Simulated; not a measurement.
# CaC2-type BaC₂

Computed with an electronic-structure code (plane waves, PAW, 420 eV cutoff): PBE, scalar-relativistic, no spin polarisation, Γ-centred 12×12×12 mesh, 0.05 eV Gaussian smearing. The datasets are the program's generated set soft_2.

```cif
data_structure
_symmetry_space_group_name_H-M 'P 1'
_symmetry_Int_Tables_number 1
_cell_length_a 4.7683
_cell_length_b 4.7683
_cell_length_c 4.7683
_cell_angle_alpha 125.151
_cell_angle_beta 125.151
_cell_angle_gamma 81.287
_cell_volume 69.80
loop_
_atom_site_label
_atom_site_type_symbol
_atom_site_fract_x
_atom_site_fract_y
_atom_site_fract_z
_atom_site_occupancy
Ba1 Ba 0.00000 0.00000 0.00000 1
C1 C 0.41273 0.41273 0.00000 1
C2 C 0.58727 0.58727 0.00000 1
```

The start was a prototype's sites filled with these elements, not a measured cell.

Cell and atoms are those of this level's equilibrium.

Path: Γ–X–P–N–Γ–M–S | S0–Γ | X–R | G–M, with Γ = (0.000, 0.000, 0.000), X = (0.000, 0.000, 0.500), P = (0.250, 0.250, 0.250), N = (0.000, 0.500, 0.000), M = (0.500, 0.500, -0.500), S = (0.342, 0.658, -0.342), S0 = (-0.342, 0.342, 0.342), R = (-0.184, 0.184, 0.500), G = (0.500, 0.500, -0.184) in reciprocal vectors of the calculation's cell.

Question: Is it a metal or an insulator, and if it has a gap, where are the band edges on this path?

Answer: An insulator with a gap of 1.63 eV on the path, the valence band topping between P and N and the conduction band bottoming at X; the smallest direct gap is 2.33 eV.

Levels between -6 and 6 eV from the Fermi level at the path's named points:
```tsv
point	below E_F (eV)	above E_F (eV)
Γ	-3.39 -2.46 -1.65 -1.65	2.48 2.48 3.09 4.05 5.18
X	-3.50 -1.97 -1.67 -1.52	0.81 4.79 5.64
P	-4.00 -1.89 -1.89 -0.83	2.31 2.31 5.88
N	-4.26 -2.73 -2.41 -0.82	3.82 4.61 4.68 5.33 5.59
M	-3.76 -1.78 -1.78 -1.04	2.04 5.29 5.67 5.67 5.80
S and S0	-3.77 -2.53 -2.23 -1.19	3.58 4.14 4.99
R and G	-3.67 -2.35 -1.98 -1.29	2.01 4.78 5.02
```

Cost: 40 s on 2 threads of Arm Neoverse V1 (shared host), peak memory 0.64 GiB.

Semilocal functionals underestimate band gaps, commonly by a third or more. Scalar-relativistic only: spin–orbit splittings of the heavy atoms' levels are missing.
